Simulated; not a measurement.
Level of theory: DFT PBE, scalar-relativistic, plane waves, PAW. All cells share a 420 eV cutoff and Γ-centred k meshes spaced at most about 0.3 Å⁻¹ (2π included). No spin polarisation in the final relaxations.

These are static total energies at zero pressure.

Two relaxed structures of CaS:

A.

Space group P-6m2 (No. 187). a = 3.912 Å, b = 3.912 Å, c = 3.582 Å, α = 90.00°, β = 90.00°, γ = 120.00°
| atom | site | symmetry | x | y | z |
| --- | --- | --- | --- | --- | --- |
| Ca | 1b | -6m2 | 0.0000 | 0.0000 | 0.5000 |
| S | 1c | -6m2 | 0.3333 | 0.6667 | 0.0000 |

B.

Space group P6_3/mmc (No. 194). a = 3.939 Å, b = 3.939 Å, c = 7.009 Å, α = 90.00°, β = 90.00°, γ = 120.00°
| atom | site | symmetry | x | y | z |
| --- | --- | --- | --- | --- | --- |
| Ca | 2c | -6m2 | 0.6667 | 0.3333 | 0.7500 |
| S | 2a | -3m. | 0.0000 | 0.0000 | 0.0000 |

Task: Which form is favoured at zero pressure, and by what margin per atom?

Result: B is lower, by 58 meV/atom. A has the tungsten carbide type, space group P-6m2 (No. 187), 23.7 Å³/atom and a gap of 2.56 eV on its mesh; B has the anti-nickel arsenide type, space group P6_3/mmc (No. 194), 23.5 Å³/atom and a gap of 1.95 eV. Counting S atoms around Ca (those within 1.25 times the shortest such distance or 1.15 times the sum of covalent radii), A and B both have Ca 6. Both come from invented guesses. The part of the Crystallography Open Database at hand lists CaS in space group No. 225, which no cell shown has.

Kohn–Sham gaps at this level usually fall short of measured ones. With atoms moved at random, P6_3/mmc came back. Other cells relaxed within their symmetry can be saddle points.

Of two of the runs behind this (PBE cell relaxation; inputs of 2 to 4 atoms), the shorter took 60 s of wall time and the longer 78 s, on one thread of Intel Xeon at 2.5 GHz (Skylake/Cascade Lake). Launch command: `dft run input.yaml --threads 1 --pin off --max-ram 2560MiB --backend cpu --events-out ev --progress --plain --runs-dir out`. The hosts were shared, so the times are rough. The program was a development build.
